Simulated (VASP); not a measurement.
SnS, 2 atoms in the cell. Symmetry: Cmmm, No. 65, orthorhombic system. The conventional cell has a = 3.709 Å, b = 5.301 Å, c = 5.194 Å, α = 90.00°, β = 90.00°, γ = 90.00°. Sn (site symmetry mmm) has 4 S at 3.19 Å and 4 Sn at 3.23 Å as nearest neighbours. Around S (site symmetry mmm) lie 4 Sn at 3.19 Å and 4 S at 3.23 Å. The cell was built by a generator and needn't be a form met in nature.

- Program: VASP 6.6.1
- Task: atomic charges
- Functional: LDA
- Potentials or basis: VASP PAW LDA potentials, release 64 (Sn_d, S)
- Cutoff: 520 eV
- k mesh: 9 × 9 × 5
- Occupations: gaussian, width 0.02 eV
- Spin: no spin polarisation
- Further INCAR settings: ALGO = Normal; EDIFF = 1e-06

Potentials or basis: VASP PAW LDA potentials, release 64 (Sn_d, S).

Launch:

```bash
$ cat potpaw_LDA.64/Sn_d/POTCAR potpaw_LDA.64/S/POTCAR > POTCAR
$ mpirun -np 1 vasp_std > vasp.out
```

Hardware: 1 thread of AMD EPYC 7R13 Processor (Zen 3), with other jobs on the host.

Problem. Estimate the wall time of this run.

Solution. Wall time 40 s on 1 thread of AMD EPYC 7R13 Processor (Zen 3) (shared host), peak memory 0.15 GiB. Counts: scf iterations 13, k points 75.
